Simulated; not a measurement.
Here is an unrelaxed guess for HfTi₂O₆.

```
Hf Ti O
1.0
    -1.82142    1.82142    7.72763
     1.82142   -1.82142    7.72763
     1.82142    1.82142   -7.72763
Hf Ti O
1 2 6
Cartesian
  0.0000 0.0000 7.7276
  0.0000 0.0000 12.8794
  0.0000 0.0000 2.5759
  0.0000 1.8214 6.4397
  0.0000 1.8214 1.2879
  1.8214 0.0000 3.8638
  1.8214 0.0000 1.2879
  0.0000 1.8214 3.8638
  1.8214 0.0000 6.4397
```

These are results of an electronic-structure code, DFT PBE, scalar-relativistic, plane waves, PAW, not measurements. Plane waves to 420 eV, a k mesh through Γ of 6×6×6 on the computed 9-atom cell and Gaussian smearing (0.10 eV); collinear spin from starting moments 0.0 1.0 1.0 0.0 0.0 0.0 0.0 0.0 0.0 μB.

Formation energies are uncorrected and refer to the elements' standard structures at the same level (O₂ as a molecule).

Q: What does a single point on this coarse mesh give?

A: The pressure is -23.5 GPa (the mean over three directions, positive in compression), the largest force is 0.66 eV/Å, and the energy is −2.79 eV/atom against the elements. The shortest distance is 2.23 Å.

Q: Is it a good guess?

A: A fair one: relaxing gains about 0.13 eV/atom in 11 ionic steps and ends at −2.921 eV/atom on the finer mesh. The symmetry stays I4/mmm (No. 139). The volume per atom shrinks by 12.5 %, from 11.4 to 10.0 Å³. The shortest distance goes from 2.23 Å (Hf–O and Ti–O) to 2.12 Å (Ti–O). Conventional cell: a = 3.484 Å, c = 14.786 Å. Around Hf lie 8 O at 2.17 Å, 4 Hf at 3.48 Å and 8 Ti at 3.51 Å; around Ti lie 8 O at 2.12 Å, 8 Ti at 3.44–3.48 Å and 4 Hf at 3.51 Å; around O on a site of symmetry 2mm lie 2 Ti at 2.12 Å, 2 Hf at 2.17 Å and 6 O at 2.41–2.58 Å; 1 more site not described.

The last run used a 12×12×12 mesh for its 9-atom cell and Gaussian smearing of 0.02 eV. Spin–orbit coupling, which can matter for Hf, is left out. The relaxation can't lower the symmetry of the start, and the grade says only how near the guess is to its own end. A structure relaxed within its symmetry needn't be a true minimum. Another cell of HfTi2O6 relaxed alike, in P-3m1, lies 16 meV/atom lower, so this cell isn't the stable form at this level.

Wall-clock times with 9 atoms in the input, where recorded: PBE single point, 85 s; PBE cell relaxation (3 runs), 1.9 to 7.6 min each. They ran on one thread of Intel Xeon at 2.5 GHz (Skylake/Cascade Lake). Launch command: `dft run input.yaml --threads 1 --pin off --max-ram 2560MiB --backend cpu --events-out ev --progress --plain --runs-dir out`. The times give a sense of scale, and aren't a controlled comparison. The hosts were shared, and the program was a development build.
